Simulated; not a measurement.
Method: DFT PBE, scalar-relativistic, plane waves, PAW. All cells share a 420 eV cutoff and Γ-centred k meshes spaced at most about 0.3 Å⁻¹ (about 0.25 or finer for metals, 2π included). No spin polarisation in the final relaxations.

Temperature and zero-point effects are left out. All come from trial cells, and lower structures may exist.

**Question.** Order these relaxed structures of Al3Ru2N by energy, lowest first, with the energy over the lowest of them.
A. Space group Cmmm (No. 65), orthorhombic, a = 4.791 Å, b = 9.800 Å, c = 4.422 Å. Al on a site of symmetry m2m has 1 N at 1.75 Å, 4 Ru at 2.61 Å and 2 Al at 2.78 Å; Al on a site of symmetry mmm has 4 Ru at 2.73 Å; Ru has 2 Ru at 2.40 Å and 6 Al at 2.61–2.73 Å; N has 2 Al at 1.75 Å.
B. Space group R-3m (No. 166), trigonal, a = 5.260 Å, c = 9.675 Å. Around Al lie 2 N at 2.21 Å, 2 Ru at 2.47 Å, 4 Al at 2.63 Å and 4 Ru at 2.92 Å; Ru has 3 Al at 2.47 Å, 1 Ru at 2.55 Å, 6 Al at 2.92 Å, 3 N at 3.06 Å and 3 Ru at 3.11 Å; N is surrounded by 6 Al at 2.21 Å and 6 Ru at 3.06 Å.
C. Space group P6/mmm (No. 191), hexagonal, a = 5.180 Å, c = 4.009 Å. Around Al lie 4 Ru at 2.50 Å, 4 Al at 2.59 Å and 4 N at 3.28 Å; around Ru lie 6 Al at 2.50 Å, 3 N at 2.99 Å and 3 Ru at 2.99 Å; around N lie 6 Ru at 2.99 Å and 12 Al at 3.28 Å.
D. Space group P6/mmm (No. 191), hexagonal, a = 4.976 Å, c = 4.209 Å. Around Al lie 4 Al at 2.49 Å, 2 N at 2.49 Å and 4 Ru at 2.55 Å; around Ru lie 6 Al at 2.55 Å and 3 Ru at 2.87 Å; N has 6 Al at 2.49 Å.

**Answer.** B (0 meV/atom), A (230 meV/atom), D (490 meV/atom), C (700 meV/atom). Forms: B R-3m; A Cmmm; D P6/mmm; C P6/mmm. Counting Al or Ru atoms around N (for each partner element, those within 1.25 times its shortest distance or 1.15 times the sum of covalent radii, where it is the nearest in units of that sum or under 1.3; the shortest distance is added where it exceeds 1.18 times the sum of covalent radii): B has N 6; A has N 2; D has N 6 from 2.5 Å; C has N 6 from 3.0 Å. Even the lowest lies +0.05 eV/atom against the elements.

Cells relaxed within their symmetry can be saddle points. Some structure types and database cells were kept out of the candidates from the start, so a known form may be missing.

Time and hardware: 4 of the runs behind this (PBE cell relaxation; inputs of 6 atoms) needed 90 s to 4.1 min of wall time each, on one thread of Arm Neoverse V1. Launch command: `dft run input.yaml --threads 1 --pin off --max-ram 2560MiB --backend cpu --events-out ev --progress --plain --runs-dir out`. The hosts were shared, and the program was a development build.
